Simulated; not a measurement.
Strain and the gap of TiS2 (CdI2 type)

TiS2 (CdI2 type), relaxed with r2SCAN+rVV10. The symmetry is P-3m1 (No. 164, trigonal); conventional cell a = 3.411 Å, c = 5.739 Å, 19.27 Å³ an atom. Ti has 6 S at 2.42 Å; S has 3 Ti at 2.42 Å.

The axes x, y and z are those of this cell:
```xyz
3
Lattice="3.4106 0.0000 0.0000 -1.7053 2.9537 0.0000 0.0000 0.0000 5.7387" Properties=species:S:1:pos:R:3 pbc="T T T"
Ti    0.0000    0.0000    0.0000
S     0.0000    1.9691    1.4055
S     1.7053    0.9846    4.3332
```

Unstrained: The HSE06 gap is indirect, 0.614 eV (Γ to L), below the direct gap of 1.158 eV at Γ. Meshes: HSE06 6×6×4. Strains are changes of length per length. After each strain the atoms were relaxed again with r2SCAN+rVV10 within the symmetry that the strain leaves, so tilts or polar shifts that break it weren't tested; points keep the names that they have in the unstrained zone. No spin polarisation and no zero-point or thermal motion.

Changes of the least gap in eV (an overlap counts as a negative gap):
```
                                                       strain  volume change (%)  space group   HSE06
                           biaxial +5.25 % in x and y, z held              +10.8        P-3m1  +0.357
                                     uniaxial +5.81 % along x               +5.8         C2/m  +0.129
epitaxial -3.11 % in the xy plane, free normal strain +1.60 %               -4.6        P-3m1  -0.513
```

Biaxial +5.25 % in x and y, z held. HSE06: the gap goes from 0.614 to 0.971 eV (+0.357 eV); with HSE06 the top three valence levels at Γ, grouped 2+1 from the top over 188 meV, become 1+2 over 307 meV.

Uniaxial +5.81 % along x, other directions held. HSE06: the gap goes from 0.614 to 0.743 eV (+0.129 eV); with HSE06 the top three valence levels at Γ, grouped 2+1 from the top over 188 meV, become 1+1+1 over 391 meV.

Epitaxial -3.11 % in the xy plane, free normal strain +1.60 %. HSE06: the gap goes from 0.614 to 0.101 eV (-0.513 eV); so small a gap is at the limit of these settings; with HSE06 the top three valence levels at Γ, grouped 2+1 from the top over 188 meV, become 2+1 over 727 meV.

The meshes of the hybrids are coarse, so their gaps aren't converged to the digits shown.

The splittings at Γ are without spin-orbit coupling, which regroups them where it is of like size or larger.

Cost: 4 timed runs behind this (HSE06 single point; inputs of 3 atoms) took 35 s to 5.1 min of wall time each, on 2 to 4 threads (processor not recorded). The program was a development build.
